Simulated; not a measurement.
# Levels of theory for CuScO2 (ordering on rocksalt)

All numbers come from an electronic-structure code. The calculation is spin-unpolarised, and the structure need not be a phase that has been made.

An ordered 4-atom cell of CuScO2 on the rocksalt lattice (R-3m), relaxed with r2SCAN. It is trigonal, R-3m (No. 166); a = 3.177 Å, c = 14.775 Å in the conventional setting, 10.76 Å³ an atom. Cu has 6 O at 2.30 Å; Sc has 6 O at 2.13 Å; O has 3 Sc at 2.13 Å and 3 Cu at 2.30 Å.

```cif
data_structure
_symmetry_space_group_name_H-M 'R-3m:H'
_symmetry_Int_Tables_number 166
_cell_length_a 3.1769
_cell_length_b 3.1769
_cell_length_c 14.7746
_cell_angle_alpha 90.000
_cell_angle_beta 90.000
_cell_angle_gamma 120.000
_cell_volume 129.14
loop_
_atom_site_label
_atom_site_type_symbol
_atom_site_symmetry_multiplicity
_atom_site_Wyckoff_symbol
_atom_site_fract_x
_atom_site_fract_y
_atom_site_fract_z
_atom_site_occupancy
Cu1 Cu 3 a 0.00000 0.00000 0.00000 1
Sc1 Sc 3 b 0.33333 0.66667 0.16667 1
O1 O 6 c 0.00000 0.00000 0.23939 1
```

Relaxed lattice by functional, symmetry kept:
```
functional  k mesh  a (Å)   c (Å)  volume (Å³/atom)
       PBE   8×8×8  3.201  14.999             11.09
    r2SCAN   8×8×8  3.177  14.775             10.76
    PBEsol   8×8×8  3.174  14.442             10.50
       LDA   8×8×8  3.147  14.106             10.08
     HSE06   6×6×6  3.164  15.158             10.95
```

Band edges at fixed r2SCAN geometry:
```csv
level,k mesh,gap (eV),kind,edges,least direct gap (eV),rough cost
LDA,10×10×10,0.92,indirect,"(-0.052, 0.255, 0.255) → Γ",1.63,7 core-seconds
r2SCAN,10×10×10,1.36,indirect,"(-0.052, 0.255, 0.255) → Γ",2.01,15 core-seconds
HSE06,6×6×6,2.91,indirect,"(-0.052, 0.255, 0.255) → Γ",3.73,4 core-minutes
DDH-PBE0,6×6×6,2.49,indirect,"(-0.052, 0.255, 0.255) → Γ",3.25,5 core-minutes
PBE0,6×6×6,3.65,indirect,"(-0.052, 0.255, 0.255) → Γ",4.48,4 core-minutes
Hartree-Fock,6×6×6,12.95,indirect,"(-0.052, 0.255, 0.255) → Γ",14.06,4 core-minutes
```
Wave cutoffs: 420 eV, 500 eV (r2SCAN).
Points off the special ones are mesh points or PBE's searched band edges, reused at the other levels. PBE's own run along the path (0.93 eV) came before the search for the edges and missed one, so it isn't listed. Run but not listed, since they were read on a mesh alone, on too coarse a mesh, or into states of the vacuum: LC-ωPBE.
Costs come from shared machines and give only the order. The runs had 2 threads of Arm Neoverse V2, with other jobs on the host.

With HSE06 the valence top lies at k = (-0.052, 0.255, 0.255) and the conduction bottom at Γ, 2.91 eV higher; the smallest vertical gap, at Γ, is 3.73 eV.

All these functionals give a gap of the same kind, indirect.

r2SCAN (ground state on 8×8×8): The clamped-ion dielectric constant comes out as 5.96 along x and y, 6.14 along z. Born charges, averaged over directions: Cu +1.12, Sc +4.21, O -2.67 e. PBE (ground state on 8×8×8): The clamped-ion dielectric constant comes out as 6.74 along x and y, 6.98 along z. Born charges, averaged over directions: Cu +1.13, Sc +4.29, O -2.71 e.

On the PBEsol cell (a = 3.174 Å, c = 14.442 Å), with PBEsol: One optical level at Γ is imaginary (122i cm⁻¹, printed negative): the cell isn't a minimum and would distort. The clamped-ion dielectric constant comes out as 6.95 along x and y, 7.15 along z. Born charges, averaged over directions: Cu +1.08, Sc +4.32, O -2.70 e.

Coordinates of k points refer to the reciprocal vectors of the primitive cell of the runs.
